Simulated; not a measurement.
An input:

```yaml
crystal:
  lattice:
    - [-1.6969171525, 1.6960472617, 1.2765064558]
    - [1.6960472617, -1.6969171525, 1.2765064558]
    - [3.0587267157, 3.0587267157, -1.2780996625]
  atoms:
    - { symbol: Fe, position: [0.9999500018, 4.99982e-05, 0.0], spin: 2.834 }
    - { symbol: Fe, position: [0.7500499982, 0.2499500018, 0.5], spin: 2.834 }
hamiltonian:
  xc: r2scan
  pseudopotentials:
    kind: paw
    paw:
      Fe: "pseudopotentials/Fe.paw"
basis:
  ecutwfc: 500
  fft_grid_basis: typed
kpoints:
  mp_grid: { grid: [17, 17, 9], shift: [0, 0, 0] }
magnetization:
  spin_polarized: true
scf:
  occupations: { method: fermi_dirac, width: 0.05 }
  lower_state_search: "off"
output:
  stress: true
  write_density: true
  write_potential: true
  elf: true
  volumetric_format: npy
```

Terminal output

```
Engine: dft, x86_64-unknown-linux-gnu
Pseudopotentials: kind: paw
Pseudopotential: Fe, paw, valence charge 16, recommended cutoff 500 eV (meta_gga) 
Functional definition: r2SCAN
  parameter k0 = 0.174
  parameter k1 = 0.065
  parameter a1 = 4.9479
  exchange = r2scan_x(k0 = k0, k1 = k1, a1 = a1)
  correlation = r2scan_c
Crystal: 2 atoms, lattice volume = 26.492 Å³
Basis set: ecut = 500 eV, 659 PW (Γ), exchange–correlation on 80×80×144 points (64 copies of the dense FFT grid, shifted against one another)
Bands: 23, of which v1, the nominal top of the filled ones, is band 16 counted from 1 (15 counted from 0)
Symmetry: 4 space group operations
Space group: C2/c (ITA 15), of the structure as read, at distance tolerance 3.0e-5 Å
Magnetic group: BNS 15.85 (UNI 92), of the structure as read, at distance tolerance 3.0e-5 Å
k-points: 693 of 2601
Non-local potential: Fe, projectors of the file, l = 0: 3, l = 1: 2, l = 2: 3, l = 3: 1
PAW form: soft (Blöchl's): semilocal exchange-correlation on the pseudo side does not see the compensation charge
PAW frozen core: Fe, regenerated for the run's functional (the file was generated under x = pbe(κ = 0.804, μ = 0.2195149727645171), c = pbe(β = 0.06672455060314922))
PAW one-centre angular grid: Fe, 590 points (default); XC on 160 Gauss nodes
Initial density: superposition of atomic densities (chi_scale 0.1, normalization cell)
Starting moments: Σ|m| = 5.668 μB on 2 of 2 sites
Initial wavefunctions: pseudopotential atomic-orbital guess
Functional: x = r2scan, c = r2scan; τ floored in thin density (d = 2e-4 eV/Å³)
iter 1 solved again at ethr=5.56e-4 eV; its pass at ethr=3.10e-3 eV (dr2=1.78e-1 eV) is discarded
SCF iter   1: F=-8971.122995 eV  HF=-8970.294710 eV  |F-HF|=8.28e-1  |Δ(HF+E_count)|=         —  Δρ=5.28e-2 (↑2.05e-2 ↓5.28e-2)  dr2=1.79e-1  dr2_τ=2.54e-2  dr2_m=3.11e-1  M=5.618 μB ∫|m|=5.673 μB  β_m=1.00  ethr=5.56e-4  ⟨swp⟩=1.0  Hψ=172163  notcnv=0
SCF iter   2: F=-8971.418222 eV  HF=-8970.697741 eV  |F-HF|=7.20e-1  |Δ(HF+E_count)|=   4.03e-1  Δρ=2.55e-2 (↑9.13e-3 ↓2.55e-2)  dr2=6.36e-2  dr2_τ=2.21e-3  dr2_m=5.62e-2  M=5.550 μB ∫|m|=5.918 μB  β_m=1.00  ethr=5.56e-4  ⟨swp⟩=3.0  Hψ=68886  notcnv=0  defer=13  κ⁻¹=1.0e0(r=1)
SCF iter   3: F=-8971.484740 eV  HF=-8970.949162 eV  |F-HF|=5.36e-1  |Δ(HF+E_count)|=   2.51e-1  Δρ=9.75e-3 (↑7.32e-3 ↓9.75e-3)  dr2=7.55e-3  dr2_τ=2.36e-4  dr2_m=1.24e-2  M=5.546 μB ∫|m|=6.054 μB  β_m=1.00  ethr=1.99e-4  ⟨swp⟩=2.8  Hψ=72404  notcnv=0  defer=1496  κ⁻¹=2.5e-2(r=2)
SCF iter   4: F=-8971.505246 eV  HF=-8971.160665 eV  |F-HF|=3.45e-1  |Δ(HF+E_count)|=   2.12e-1  Δρ=4.43e-3 (↑4.43e-3 ↓3.67e-3)  dr2=8.83e-4  dr2_τ=3.40e-5  dr2_m=3.26e-3  M=5.561 μB ∫|m|=6.126 μB  β_m=1.00  ethr=2.36e-5  ⟨swp⟩=2.5  Hψ=69695  notcnv=0  defer=1577  κ⁻¹=1.3e-3(r=3)
```

The calculation hadn't finished when its time ran out.

Cost: the r2SCAN equation of state behind this (2 atoms in its input) was stopped at its time limit after 2.5 min of wall time on one thread of Intel Xeon Platinum 8259CL (Skylake/Cascade Lake). Launch command: `dft run input.yaml --threads 1 --pin off --max-ram 3584MiB --backend cpu --events-out ev --progress --plain --runs-dir out`. The host was shared with other jobs. The program was a development build.
